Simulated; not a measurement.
Theory: DFT PBE, scalar-relativistic, plane waves, PAW. All cells share a 420 eV cutoff and Γ-centred k meshes spaced at most about 0.3 Å⁻¹ (about 0.25 or finer for metals, 2π included). Collinear spin in cells that started with moments and kept them past the coarse steps, no spin elsewhere.

These are static total energies at zero pressure. All come from trial cells, and lower structures may exist.

Problem. These unrelaxed guesses for MgRuC6N6 are each relaxed within their symmetry. Order them by the energy at which they end, lowest first.
1.

```cif
data_structure
_symmetry_space_group_name_H-M 'Fm-3m'
_symmetry_Int_Tables_number 225
_cell_length_a 10.2700
_cell_length_b 10.2700
_cell_length_c 10.2700
_cell_angle_alpha 90.000
_cell_angle_beta 90.000
_cell_angle_gamma 90.000
_cell_volume 1083.21
loop_
_atom_site_label
_atom_site_type_symbol
_atom_site_symmetry_multiplicity
_atom_site_Wyckoff_symbol
_atom_site_fract_x
_atom_site_fract_y
_atom_site_fract_z
_atom_site_occupancy
Mg1 Mg 4 a 0.00000 0.00000 0.00000 1
Ru1 Ru 4 b 0.50000 0.00000 0.00000 1
C1 C 24 e 0.19279 0.00000 0.00000 1
N1 N 24 e 0.30672 0.00000 0.00000 1
```

2.

```cif
data_structure
_symmetry_space_group_name_H-M 'Fm-3m'
_symmetry_Int_Tables_number 225
_cell_length_a 10.2820
_cell_length_b 10.2820
_cell_length_c 10.2820
_cell_angle_alpha 90.000
_cell_angle_beta 90.000
_cell_angle_gamma 90.000
_cell_volume 1087.01
loop_
_atom_site_label
_atom_site_type_symbol
_atom_site_symmetry_multiplicity
_atom_site_Wyckoff_symbol
_atom_site_fract_x
_atom_site_fract_y
_atom_site_fract_z
_atom_site_occupancy
Mg1 Mg 4 b 0.50000 0.00000 0.00000 1
Ru1 Ru 4 a 0.00000 0.00000 0.00000 1
C1 C 24 e 0.18440 0.00000 0.00000 1
N1 N 24 e 0.29819 0.00000 0.00000 1
```

Solution. 2 (ends in Fm-3m, 0 meV/atom), 1 (ends in Fm-3m, 222 meV/atom). Even the lowest end lies +0.27 eV/atom against the elements.

The magnetic state reached may not be the lowest. Cells relaxed within their symmetry can be saddle points. Some structure types and database cells were kept out of the candidates from the start, so a known form may be missing.

Time and hardware: of two of the runs behind this (PBE cell relaxation; inputs of 14 atoms), the shorter took 51 s of wall time and the longer 94 s, on one thread of AMD EPYC 9R45 (Zen 5) or Intel Xeon Platinum 8488C (Sapphire Rapids). Launch command: `dft run input.yaml --threads 1 --pin off --max-ram 2560MiB --backend cpu --events-out ev --progress --plain --runs-dir out`. The hosts were shared, so the times are rough. The program was a development build.
